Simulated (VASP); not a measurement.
Crystal: KFeO2.

```
K Fe O
1.0
     3.33669    0.00000    0.00000
     0.00000    3.51287    0.00000
     0.00000    0.00000    5.93151
K Fe O
1 1 2
Direct
  0.00000 0.00000 0.00000
  0.50000 0.50000 0.50000
  0.00000 0.50000 0.74797
  0.00000 0.50000 0.25203
```

The cell was built by a generator and needn't be a form met in nature.

```yaml
Program: VASP 6.6.1
Task: relaxation of cell and atoms
Functional: PBE
Potentials_or_basis: VASP PAW PBE potentials, release 64 (K_sv, Fe, O)
Cutoff: 520 eV
k_mesh: 5 × 4 × 3
Occupations: gaussian, width 0.15 eV
Spin: collinear spin, ferromagnetic start
Starting_moments: "[0.0, 3.0, 0.0, 0.0] μB"
```

At the start: pressure -5.7 GPa; volume 17.38 Å³/atom.

Task: Where does the relaxation end?

Result: Over 8 steps the energy falls by 809.5 meV/atom and the volume is 16.37 Å³/atom (-5.8 %); space group Pmmm (No. 47, to 0.05 Å); moment 3.00 μB per cell.

Step by step:
```csv
step,energy change (eV),largest force (eV/Å),pressure (GPa),volume (Å³)
1,0.0000,4.6885,-5.66,69.53
2,-3.1850,0.1014,2.64,62.50
3,-3.1870,0.1202,3.60,62.31
4,-3.2314,0.3737,-0.55,65.37
5,-3.2317,0.3457,-0.46,65.20
6,-3.2366,0.0784,0.69,65.65
7,-3.2379,0.0137,0.22,65.52
8,-3.2378,0.0758,-0.35,65.48
```

Final structure:
```xyz
4
Lattice="2.7934 0.0000 0.0000 0.0000 3.9335 0.0000 0.0000 0.0000 5.9589" Properties=species:S:1:pos:R:3 pbc="T T T"
K     0.0000    0.0000    0.0000
Fe    1.3967    1.9668    2.9794
O     0.0000    1.9668    4.2141
O     0.0000    1.9668    1.7448
```

Caveat: the k mesh is coarse (spacing up to 0.45 Å⁻¹), so the values aren't converged; a cell with one magnetic atom can't hold antiferromagnetic order, which such compounds often take.

Cost: the PBE cell relaxation behind this (4 atoms in its input) took 2.1 min (wall time) on one MPI rank of AMD EPYC 7R13 (Zen 3). The command was `mpirun -np 1 vasp_std > vasp.out`. The host was shared, so the time is rough.
